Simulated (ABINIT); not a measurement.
# HfC (Imm2) in ABINIT: reference runs

Aim: a first look at HfC with PBE, on the cell as given and on a disturbed one.

Everything below comes from runs of ABINIT 10.8.3 (patched build). Logs are shortened: lines on timing, memory, paths and dates and some standing lists are left out, and cuts for length are marked. The log counts tension as positive stress, the text compression.

### 1 Starting point

It takes space group Imm2 (No. 44, orthorhombic). Conventional cell: a = 2.793 Å, b = 4.994 Å, c = 3.695 Å, α = 90.00°, β = 90.00°, γ = 90.00°. Hf (site symmetry mm2) is surrounded by 2 C at 1.80 Å. Around C (site symmetry mm2) lie 2 Hf at 1.80 Å.

The cell was built by a generator and needn't be a form met in nature.

### 2 Single point, PBE

run.abi reads:

```
# Pseudopotentials
pp_dirpath "./"
pseudos "Hf.GGA_PBE-JTH.xml, C.GGA_PBE-JTH.xml"

# Structure
structure "poscar:POSCAR"
natom 2
chkprim 0
chksymtnons 0
tolsym 1.0e-6

# Plane-wave basis
ecut 517.016339 eV
pawecutdg 38.0
pawxcdev 0
pawovlp 30

# k points
kptopt 1
ngkpt 12 12 12
nshiftk 1
shiftk 0.0 0.0 0.0

# Exchange and correlation
ixc 11

# Bands and occupations
nband 12
occopt 3
tsmear 0.00183747

# SCF cycle
nstep 100
tolvrs 1.0e-9

# Output
iomode 3
prtwf 0
prteig 0
prtebands 0
prtden 1
prtvha 1
prtvclmb 1
prtpot 1
```

POSCAR reads:

```
HfC
1.0
   -1.3966732300      2.4971805100      1.8473367300
    1.3966732300     -2.4971805100      1.8473367300
    1.3966732300      2.4971805100     -1.8473367300
Hf C
1 1
Direct
    0.9847118300      0.9847118300      0.0000000000  Hf
    0.6794548300      0.1794548300      0.5000000000  C
```

Potentials or basis: JTH PAW PBE v2.0.

Started as:

```console
$ abinit run.abi > log 2>&1
```

run.abo:

```text
.Version 10.8.3 of ABINIT
 Symmetries : space group Im m 2 (# 44); Bravais oI (body-center ortho.)
================================================================================
 Values of the parameters that define the memory need of the present run
     intxc =       0    ionmov =       0      iscf =      17    lmnmax =      18
     lnmax =       6     mgfft =      27  mpssoang =       3    mqgrid =    3001
     natom =       2  nloc_mem =       2    nspden =       1   nspinor =       1
    nsppol =       1      nsym =       4    n1xccc =       1    ntypat =       2
    occopt =       3   xclevel =       2
       mpw =         707          nfft =       19683          nkpt =         280
 PAW method is used; the additional fine FFT grid is defined by:
   mgfftf=        36    nfftf =     46656
================================================================================
================================================================================

--------------------------------------------------------------------------------
------------- Echo of variables that govern the present computation ------------
--------------------------------------------------------------------------------
 -outvars: echo values of preprocessed input variables --------
            acell      1.0000000000E+00  1.0000000000E+00  1.0000000000E+00 Bohr
              amu      1.78490000E+02  1.20110000E+01
          chkprim           0
      chksymtnons           0
             ecut      1.90000000E+01 Hartree
                       outvar_i_n : Printing only first  50 k-points.
              ixc          11
                       outvar_i_n : Printing only first  50 k-points.
         kptrlatt       12    0    0      0   12    0      0    0   12
          kptrlen      6.33439174E+01
            natom           2
            nband          12
            ngfft          27      27      27
          ngfftdg          36      36      36
             nkpt         280
            nstep         100
             nsym           4
           ntypat           2
                       prtocc : prtvol=0, do not print more k-points.
           occopt           3
        pawecutdg      3.80000000E+01 Hartree
          pawovlp      3.0000000000E+01
         pawxcdev           0
        prtebands           0
           prteig           0
           prtpot           1
         prtvclmb           1
           prtvha           1
            prtwf           0
            rprim     -2.6393298921E+00  4.7189872509E+00  3.4909604820E+00
                       2.6393298921E+00 -4.7189872509E+00  3.4909604820E+00
                       2.6393298921E+00  4.7189872509E+00 -3.4909604820E+00
          spgroup          44
           tolsym      1.00000000E-06
           tolvrs      1.00000000E-09
           tsmear      1.83747000E-03 Hartree
            typat      1  2
           useylm           1
                       outvars : Printing only first  50 k-points.
[... 133 lines left out ...]
       0.679454830000      0.179454830000      0.500000000000
 rms dE/dt=  8.0328E-01; max dE/dt=  8.0370E-01; dE/dt below (all hartree)
    1      -0.803704603543     -0.803704603543      0.803704603543
    2       0.802858456950      0.802858456950     -0.802858456950

 cartesian coordinates (angstrom) at end:
    1      0.00000000000000    -0.00000000000000     3.63818866404903
    2      0.00000000000000     2.49718051000000     0.66302699766981

 cartesian forces (hartree/bohr) at end:
    1      0.00000000000000    -0.00000000000000     0.23010330090570
    2     -0.00000000000000     0.00000000000000    -0.23010330090570
 frms,max,avg= 1.3285020E-01 2.3010330E-01   0.000E+00  0.000E+00  1.212E-04 h/b

 cartesian forces (eV/Angstrom) at end:
    1      0.00000000000000    -0.00000000000000    11.83238747372258
    2     -0.00000000000000     0.00000000000000   -11.83238747372258
 frms,max,avg= 6.8314321E+00 1.1832387E+01   0.000E+00  0.000E+00  6.232E-03 e/A
 length scales=  1.000000000000  1.000000000000  1.000000000000 bohr
              =  0.529177210544  0.529177210544  0.529177210544 angstroms
 Fermi (or HOMO) energy (hartree) =   0.01774   Average Vxc (hartree)=  -0.44074
 Eigenvalues (hartree) for nkpt= 280  k points:
 kpt#   1, nband= 12, wtk=  0.00058, kpt=  0.0000  0.0000  0.0000 (reduced coord)
  -2.22696   -1.08497   -1.07701   -1.06530   -0.42402   -0.14437   -0.10573   -0.03719
   0.08346    0.15335    0.19765    0.24436
      occupation numbers for kpt#   1
   2.00000    2.00000    2.00000    2.00000    2.00000    2.00000    2.00000    2.00000
   0.00000    0.00000    0.00000    0.00000
 prteigrs : prtvol=0 or 1, do not print more k-points.

--- !EnergyTerms
iteration_state     : {dtset: 1, }
comment             : Components of total free energy in Hartree
kinetic             :  9.20325856168410E+00
hartree             :  7.75858735987527E+00
xc                  : -1.13361285546855E+01
Ewald energy        : -4.53171115054887E+01
psp_core            :  8.94235759846872E+00
local_psp           : -5.56795471693365E+00
PAW spherical_terms : -1.93701346599715E+01
internal            : -5.56871259170513E+01
'-kT*entropy'       : -4.19707116158774E-06
total_energy        : -5.56871301141224E+01
total_energy_eV     : -1.51532400646559E+03
...

--- !EnergyTermsDC
iteration_state     : {dtset: 1, }
comment             : '"Double-counting" decomposition of free energy'
band_energy         : -1.22762750464462E+01
Ewald energy        : -4.53171115054887E+01
psp_core            :  8.94235759846872E+00
xc_dc               : -1.27551283330418E+01
PAW spherical_terms :  5.71902700213879E+00
internal            : -5.56871302843692E+01
'-kT*entropy'       : -4.19707116158774E-06
total_energy_dc     : -5.56871344814404E+01
total_energy_dc_eV  : -1.51532412530636E+03
...

--- !EnergyTermsWithPAWCore
iteration_state     : {dtset: 1, }
comment             : 'Components of total free energy, including PAW core contributions'
Total energy        : -1.51164947175289E+04
Total energy DC     : -1.51164947218962E+04
Total energy (eV)   : -4.11340776444010E+05
Total energy DC (eV): -4.11340776562851E+05
...

 Cartesian components of stress tensor (hartree/bohr^3)
  sigma(1 1)= -5.79198375E-03  sigma(3 2)=  0.00000000E+00
  sigma(2 2)=  8.13353368E-04  sigma(3 1)=  0.00000000E+00
  sigma(3 3)= -2.00579853E-03  sigma(2 1)=  0.00000000E+00

-Cartesian components of stress tensor (GPa)         [Pressure=  6.8496E+01 GPa]
- sigma(1 1)= -1.70406045E+02  sigma(3 2)=  0.00000000E+00
- sigma(2 2)=  2.39296823E+01  sigma(3 1)=  0.00000000E+00
- sigma(3 3)= -5.90126303E+01  sigma(2 1)=  0.00000000E+00

== END DATASET(S) ==============================================================
================================================================================

 -outvars: echo values of variables after computation  --------
            acell      1.0000000000E+00  1.0000000000E+00  1.0000000000E+00 Bohr
           etotal     -5.5687134481E+01
            fcart      5.8183385997E-18 -4.4039935169E-18  2.3010330091E-01
                      -5.8183385997E-18  4.4039935169E-18 -2.3010330091E-01
            rprim     -2.6393298921E+00  4.7189872509E+00  3.4909604820E+00
                       2.6393298921E+00 -4.7189872509E+00  3.4909604820E+00
                       2.6393298921E+00  4.7189872509E+00 -3.4909604820E+00
           strten     -5.7919837478E-03  8.1335336846E-04 -2.0057985340E-03
                       0.0000000000E+00  0.0000000000E+00  0.0000000000E+00
           xangst      8.7849937009E-17 -1.4404329072E-16  3.6381886640E+00
                       1.1750094465E-16  2.4971805100E+00  6.6302699767E-01
             xred      9.8471183000E-01  9.8471183000E-01 -2.2623772285E-18
                       6.7945483000E-01  1.7945483000E-01  5.0000000000E-01
 Calculation completed.
```

Run time: 69 s. Hardware: 1 thread of Arm Neoverse V2, shared host; peak memory 0.19 GiB.

What came out:

* Free energy: -1515.3241 eV
* Pressure: 68.5 GPa
* Largest force: 11.832 eV/Å
* Band gap on the k mesh: 0.37 eV, indirect (least direct gap 0.87 eV)

Forces on the atoms (eV/Å):
```
Hf    0.000   0.000  11.832
C     0.000   0.000 -11.832
```

Stress tensor (GPa, compression positive):
```
170.41   0.00   0.00
  0.00 -23.93   0.00
  0.00   0.00  59.01
```

Caveat: the pressure on the cell as given is tens of GPa; spin-orbit coupling is left out, which moves the levels of the heavy elements; forces of over 1 eV/Å show positions far from the minimum, so gaps and moduli don't describe the material at rest; the atomic spheres overlap.

### 3 Single point, PBE (atoms moved at random, drawn with an rms of 0.05 Å)

run.abi reads:

```
pp_dirpath "./"
pseudos "Hf.GGA_PBE-JTH.xml, C.GGA_PBE-JTH.xml"

acell 6.4359698557 6.4359698557 6.4359698557
rprim
    -0.4100904680     0.7332208437     0.5424140507
     0.4100904680    -0.7332208437     0.5424140507
     0.4100904680     0.7332208437    -0.5424140507
ntypat 2
znucl 72 6
natom 2
typat 1 2
xred
     0.9809150000     0.9747230000    -0.0179880000
     0.6829810000     0.1625810000     0.4916530000
chkprim 0
chksymtnons 0
tolsym 1.0e-6

ecut 19.0
pawecutdg 38.0
pawxcdev 0
pawovlp 30

kptopt 1
ngkpt 12 12 12
nshiftk 1
shiftk 0.0 0.0 0.0

ixc 11

nband 12
occopt 3
tsmear 0.00183747

nstep 100
tolvrs 1.0e-9

iomode 3
prtwf 0
prtden 0
prteig 0
prtebands 0
enunit 2
```

Potentials or basis: JTH PAW PBE v2.0.

Started as:

```console
$ abinit run.abi > log 2>&1
```

run.abo:

```text
.Version 10.8.3 of ABINIT
 Symmetries : space group P1 (#  1); Bravais aP (primitive triclinic)
================================================================================
 Values of the parameters that define the memory need of the present run
     intxc =       0    ionmov =       0      iscf =      17    lmnmax =      18
     lnmax =       6     mgfft =      27  mpssoang =       3    mqgrid =    3001
     natom =       2  nloc_mem =       2    nspden =       1   nspinor =       1
    nsppol =       1      nsym =       1    n1xccc =       1    ntypat =       2
    occopt =       3   xclevel =       2
       mpw =         707          nfft =       19683          nkpt =         868
 PAW method is used; the additional fine FFT grid is defined by:
   mgfftf=        36    nfftf =     46656
================================================================================
================================================================================

--------------------------------------------------------------------------------
------------- Echo of variables that govern the present computation ------------
--------------------------------------------------------------------------------
 -outvars: echo values of preprocessed input variables --------
            acell      6.4359698557E+00  6.4359698557E+00  6.4359698557E+00 Bohr
              amu      1.78490000E+02  1.20110000E+01
          chkprim           0
      chksymtnons           0
             ecut      1.90000000E+01 Hartree
           enunit           2
                       outvar_i_n : Printing only first  50 k-points.
              ixc          11
[... 225 lines left out ...]
'-kT*entropy'       : -2.46300105036565E-06
total_energy_dc     : -5.56948845254433E+01
total_energy_dc_eV  : -1.51553501474715E+03
...

--- !EnergyTermsWithPAWCore
iteration_state     : {dtset: 1, }
comment             : 'Components of total free energy, including PAW core contributions'
Total energy        : -1.51165024719906E+04
Total energy DC     : -1.51165024719402E+04
Total energy (eV)   : -4.11340987453664E+05
Total energy DC (eV): -4.11340987452292E+05
...

 Cartesian components of stress tensor (hartree/bohr^3)
  sigma(1 1)= -5.56615619E-03  sigma(3 2)=  9.62987178E-05
  sigma(2 2)=  7.93344004E-04  sigma(3 1)=  6.68851255E-05
  sigma(3 3)= -1.86352135E-03  sigma(2 1)= -2.95828100E-06

-Cartesian components of stress tensor (GPa)         [Pressure=  6.5083E+01 GPa]
- sigma(1 1)= -1.63761969E+02  sigma(3 2)=  2.83320610E+00
- sigma(2 2)=  2.33409865E+01  sigma(3 1)=  1.96782833E+00
- sigma(3 3)= -5.48266910E+01  sigma(2 1)= -8.70356319E-02

== END DATASET(S) ==============================================================
================================================================================

 -outvars: echo values of variables after computation  --------
            acell      6.4359698557E+00  6.4359698557E+00  6.4359698557E+00 Bohr
           etotal     -5.5694884525E+01
            fcart     -5.3645495986E-03 -9.9550045498E-03  2.1758609543E-01
                       5.3645495986E-03  9.9550045498E-03 -2.1758609543E-01
            rprim     -4.1009046800E-01  7.3322084370E-01  5.4241405070E-01
                       4.1009046800E-01 -7.3322084370E-01  5.4241405070E-01
                       4.1009046800E-01  7.3322084370E-01 -5.4241405070E-01
           strten     -5.5661561877E-03  7.9334400428E-04 -1.8635213512E-03
                       9.6298717846E-05  6.6885125499E-05 -2.9582809981E-06
           xangst     -3.3771558677E-02 -2.9456741276E-02  3.6459517986E+00
                      -4.0150165313E-02  2.5272790250E+00  6.5378909432E-01
             xred      9.8091500000E-01  9.7472300000E-01 -1.7988000000E-02
                       6.8298100000E-01  1.6258100000E-01  4.9165300000E-01
 Calculation completed.
```

Run time: 3.2 min. Hardware: 1 thread of Arm Neoverse V2, shared host; peak memory 0.38 GiB.

What came out:

```
Free energy            : -1515.5350 eV
Pressure               : 65.1 GPa
Largest force          : 11.204 eV/Å
Band gap on the k mesh : 0.46 eV, indirect (least direct gap 0.88 eV)
```

Forces on the atoms (eV/Å):
```
Hf   -0.276  -0.512  11.189
C     0.276   0.512 -11.189
```

Stress tensor (GPa, compression positive):
```
163.76   0.09  -1.97
  0.09 -23.34  -2.83
 -1.97  -2.83  54.83
```

Caveat: the cell as given lies far from equilibrium; spin-orbit coupling is left out, which moves the levels of the heavy elements; the atomic spheres overlap. A k mesh can miss the band edges.
